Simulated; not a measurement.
## La2TaO5: competing structures

These are results of DFT PBE, scalar-relativistic, plane waves, PAW, not measurements. Settings: cutoff 420 eV, Γ-centred meshes spaced at most about 0.3 Å⁻¹, and about 0.25 Å⁻¹ or finer for metals (2π included), Gaussian smearing. No spin polarisation.

Energies over the elements count from the elements' standard structures at the same level (O₂ as a molecule), with no fitted energy shifts.

All energies are static (0 K, no zero-point motion). Only the structures computed here compete, so a lower one can exist. Spin–orbit coupling, which can matter for Ta, is left out. Kohn–Sham gaps at this level usually fall short of measured ones. In I-4m2 an odd number of electrons in the primitive cell allows no gap without spin; a larger cell or a magnetic state could open one. A magnetic state wasn't ruled out in cells without spin, among them I-4m2.

Invented guesses were relaxed alike, and ends that match in structure were merged. ΔE counts from the first row. Coordination counts O atoms around La and Ta (those within 1.25 times the shortest such distance or 1.15 times the sum of covalent radii, 1.27 where that leaves under three; a plus sign parts nearer from farther groups). The ends were matched against large subsets of the Crystallography Open Database and the Materials Project, so a missing match doesn't prove that a structure is unreported.

| # | reached from | type and space group | atoms | Å³/atom | coordination | ΔE (meV/atom) | gap on mesh (eV) | in databases |
| --- | --- | --- | --- | --- | --- | --- | --- | --- |
| 1 | a cell proposed by chemical analogy | I4/m (No. 87) | 16 | 15.8 | La 8, Ta 4 | 0 | 1.92 | no match |
| 2 | a cell proposed by chemical analogy | Cmcm (No. 63) | 16 | 17.1 | La 5+1, Ta 6 | 129 | 0.00 | no match |
| 3 | a cell proposed by chemical analogy | I-4m2 (No. 119) | 8 | 15.0 | La 2+4, Ta 6 | 212 | 0.00 | no match |

The lowest: Space group I4/m (No. 87), tetragonal, a = 9.047 Å, c = 6.193 Å. La has 8 O at 2.43–2.64 Å, 2 Ta at 3.55 Å, 1 La at 3.74 Å, 6 La at 4.07–4.21 Å and 2 Ta at 4.09 Å; around Ta lie 4 O at 1.94 Å, 1 Ta at 2.80 Å, 1 Ta at 3.39 Å, 4 La at 3.55 Å, 8 O at 3.63–3.66 Å and 4 La at 4.09 Å; around O on a site of symmetry 1 lie 1 Ta at 1.94 Å, 3 La at 2.56–2.64 Å and 5 O at 2.72–3.04 Å; around O on a site of symmetry -4 lie 4 La at 2.43 Å and 6 O at 2.93–3.10 Å. Its energy over the elements is −3.168 eV/atom. It lies below the elements, which doesn't yet make it stable against other compounds or structures. An observed structure of this formula, if there is one, may be missing.

```
La Ta O
1.0
    -4.52345    4.52345    3.09638
     4.52345   -4.52345    3.09638
     4.52345    4.52345   -3.09638
La Ta O
4 2 10
Cartesian
  1.5738 5.5380 0.0000
  2.9497 -1.0145 3.0964
  1.0145 2.9497 3.0964
  3.5089 1.5738 0.0000
  0.0000 0.0000 4.7930
  0.0000 0.0000 1.3997
  2.7974 3.6764 1.4133
  1.7260 0.8471 4.5097
  -0.8471 1.7260 4.5097
  5.3705 2.7974 1.4133
  2.7974 3.6764 -1.4133
  1.7260 0.8471 1.6831
  -0.8471 1.7260 1.6831
  5.3705 2.7974 -1.4133
  0.0000 4.5234 1.5482
  4.5234 0.0000 1.5482
```

The second: Space group Cmcm (No. 63), orthorhombic, a = 4.078 Å, b = 12.217 Å, c = 11.011 Å. La is surrounded by 5 O at 2.33–2.49 Å, 1 O at 2.74 Å and 3 Ta at 3.64–3.66 Å; around Ta lie 2 O at 1.96 Å, 4 O at 2.08–2.15 Å and 6 La at 3.64–3.66 Å; O on a site of symmetry m has 1 Ta at 1.96 Å and 2 La at 2.40–2.44 Å; O on a second site of symmetry m has 1 Ta at 2.15 Å, 2 La at 2.33 Å and 1 La at 2.49 Å; 1 more site not described. Counting O atoms around La and Ta, the first has La 8, Ta 4 and the second has La 5+1, Ta 6. Cells relaxed within their symmetry can be saddle points. Some types were kept out of the candidates beforehand, so the set may lack a known form.
